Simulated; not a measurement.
**LDA, PBE, PBEsol and r²SCAN on S**

```
S
1.0
     0.00000    2.89610    2.89610
     2.89610    0.00000    2.89610
     2.89610    2.89610    0.00000
S
2
Cartesian
  0.0000 0.0000 0.0000
  1.4480 1.4480 1.4480
```

Atom numbers follow the list: S1, S2.

The structure comes from a relaxation in the same program, started in the diamond type, and has space group Fd-3m. Whether it is a known phase or the ground state wasn't checked.

One fixed cell is solved with several functionals by full-potential LAPW, scalar-relativistically. A positive pressure means that the functional wants a larger cell.

Sampling and basis: a Γ-centred 12×12×12 k mesh, Fermi–Dirac smearing of 0.05 eV, basis error target 1 meV/atom, no spin polarisation.

Q: One of the runs gave P (GPa) = 0.02, lowest level at Γ above −25 eV, from the valence-band top or, without a gap, the Fermi level (eV) = -15.72. Which setting was it?
A. PBE
B. r²SCAN
C. PBEsol
D. LDA

A: A. The full set:
| setting | P (GPa) | lowest level at Γ above −25 eV, from the valence-band top or, without a gap, the Fermi level (eV) |
| --- | --- | --- |
| PBE | 0.02 | -15.72 |
| LDA | -3.72 | -15.64 |
| PBEsol | -2.53 | -15.70 |
| r²SCAN | -0.74 | -16.56 |

Timing: 4 timed runs behind this (inputs of 2 atoms) needed 6.3 to 7.7 s of wall time each, on one thread (processor not recorded). The program was a development build.
